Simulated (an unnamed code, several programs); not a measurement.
AlBSb2, ordered on the zincblende lattice (I-42d) with 8 atoms a cell, relaxed with r2SCAN in the unnamed code (plane waves, PAW): the symmetry is I-42d (No. 122, tetragonal); a = 5.783 Å, c = 11.158 Å in the conventional setting, 23.32 Å³ an atom. Around B lie 4 Sb at 2.32 Å; around Sb lie 2 B at 2.32 Å and 2 Al at 2.66 Å; around Al lie 4 Sb at 2.66 Å. The cell was then scaled with its shape and fractional coordinates held, which makes it stiffer than a relaxed compression. Simulation only: spin-unpolarised, and no claim that this is the phase found in nature.

| V (Å³/atom) | E (meV/atom) |
| --- | --- |
| 21.920 | 21.79 |
| 23.319 | 0.00 |
| 24.019 | 4.64 |
| 24.718 | 17.60 |

Problem. Pass a cubic E = c₀ + c₁u + c₂u² + c₃u³, with u = V − 23.494 Å³, through these points.

Solution. c₀ = 0.29, c₁ = +3.400, c₂ = 9.676, c₃ = -0.7375 (meV and Å³).

Problem. Where is the minimum, and what bulk modulus follows?

Solution. dE/du = 0 at u = -0.172, so V₀ = 23.32 Å³. B = V₀ d²E/dV² = 23.32 × (2c₂ + 6c₃u) = 23.32 × 20.114 = 469 meV/Å³, and 1 meV/Å³ is 0.16022 GPa: 75 GPa. A third-order Birch-Murnaghan fit to all five points gives 23.32 Å³ and 74 GPa.

Problem. Predict the energy and the pressure at the withheld volume, 22.620 Å³.

Solution. With u = -0.874: E ≈ 5.20 meV and P = −dE/dV ≈ +2.44 GPa. The run gives 5.15 meV and, from its stress, +2.42 GPa.

Timing: 5 of the runs behind this (r2SCAN single point; inputs of 8 atoms) took 19 to 22 s of wall time each (median 21 s), on 2 threads of Arm Neoverse V2. Launch command: `dft run input.yaml --threads 2 --pin off --max-ram 3686MiB --backend cpu --events-out ev --progress --plain --runs-dir out`. The hosts were shared with other jobs. The unnamed code was a development build.
